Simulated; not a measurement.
Rocksalt LaBi was relaxed with 5 functionals in a PAW code, cell and atoms free, the symmetry of the start kept (meshes: PBE 6×6×6, r2SCAN 6×6×6, PBEsol 6×6×6, LDA 6×6×6, HSE06 4×4×4). Calculated for a static, non-magnetic cell.

The PBEsol result:
```cif
data_structure
_symmetry_space_group_name_H-M 'Fm-3m'
_symmetry_Int_Tables_number 225
_cell_length_a 6.5614
_cell_length_b 6.5614
_cell_length_c 6.5614
_cell_angle_alpha 90.000
_cell_angle_beta 90.000
_cell_angle_gamma 90.000
_cell_volume 282.48
loop_
_atom_site_label
_atom_site_type_symbol
_atom_site_symmetry_multiplicity
_atom_site_Wyckoff_symbol
_atom_site_fract_x
_atom_site_fract_y
_atom_site_fract_z
_atom_site_occupancy
La1 La 4 a 0.00000 0.00000 0.00000 1
Bi1 Bi 4 b 0.50000 0.00000 0.00000 1
```

Space group Fm-3m (No. 225), cubic; conventional cell a = 6.561 Å, 35.31 Å³ an atom. Around La lie 6 Bi at 3.28 Å; around Bi lie 6 La at 3.28 Å.

Problem. What lattice does r2SCAN give?

Solution. a = 6.660 Å; the volume differs by +4.6 % from PBEsol's. Around La lie 6 Bi at 3.33 Å; around Bi lie 6 La at 3.33 Å.

Problem. How does the cell change with PBE?

Solution. a = 6.664 Å; the volume differs by +4.8 % from PBEsol's. La has 6 Bi at 3.33 Å; Bi has 6 La at 3.33 Å.

Problem. Held at the r2SCAN cell, what mean stress do LDA and PBE find, and does its sign point to their own minimum?

Solution. Yes. LDA -3.43 GPa, and its relaxed volume is -6.7 % from r2SCAN's; PBE +0.08 GPa, and its relaxed volume is +0.2 % from r2SCAN's. Compression counts positive, so a positive stress asks for a larger cell.

The cell is metallic with PBE, r2SCAN, PBEsol, LDA, HSE06, and these meshes limit the relaxed cells of a metal.

Wall-clock times with 2 atoms in the input: LDA single point, 0.47 s; PBE band structure, 0.58 s; LDA relaxation, 1.4 s; PBEsol relaxation, 1.4 s; PBE relaxation, 2 s; r2SCAN relaxation, 2.1 s; HSE06 relaxation, 20 s. They ran on 4 threads of Intel Xeon 6975P-C (Granite Rapids). Launch command: `dft run input.yaml --threads 4 --pin off --max-ram 7372MiB --backend cpu --events-out ev --progress --plain --runs-dir out`. Each time covers all that its run computed. The hosts were shared with other jobs. The program was a development build.
